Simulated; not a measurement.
**Structure optimisation: lutetium, A15**

Theory: DFT, PBE, plane waves (420 eV) with PAW, scalar-relativistic.

k-point mesh 4×4×4, Fermi-Dirac smearing 0.1 eV, no spin polarisation. Cell and atoms relax.

Starting structure:

```yaml
crystal:
  lattice:
    - [6.1794938392, 0.0, 0.0]
    - [0.0, 6.1794938392, 0.0]
    - [0.0, 0.0, 6.1794938392]
  atoms:
    - { symbol: Lu, position: [0.0, 0.0, 0.0] }
    - { symbol: Lu, position: [0.5, 0.5, 0.5] }
    - { symbol: Lu, position: [0.25, 0.0, 0.5] }
    - { symbol: Lu, position: [0.75, 0.0, 0.5] }
    - { symbol: Lu, position: [0.5, 0.25, 0.0] }
    - { symbol: Lu, position: [0.5, 0.75, 0.0] }
    - { symbol: Lu, position: [0.0, 0.5, 0.25] }
    - { symbol: Lu, position: [0.0, 0.5, 0.75] }
hamiltonian:
  xc: pbe
  pseudopotentials:
    kind: paw
    paw:
      Lu: "pseudopotentials/Lu.paw"
basis:
  ecutwfc: 420
  fft_grid_basis: typed
kpoints:
  mp_grid: { grid: [4, 4, 4], shift: [0, 0, 0] }
magnetization:
  spin_polarized: false
scf:
  occupations: { method: fermi_dirac, width: 0.1 }
relax:
  max_steps: 60
  f_tol: 0.01
  cell: {}
```

Q: The pressure at the start is 1.7 GPa. By how much does the volume change?

A: From 29.50 to 30.69 Å³ per atom, 4.0 %. The final cell has a = 6.262 Å.

Q: How much energy does the relaxation gain?

A: 6.1 meV per atom.

Run time: the PBE relaxation behind this (8 atoms in its input) took 63 s (wall time) on 2 threads (processor not recorded). The program was a development build.
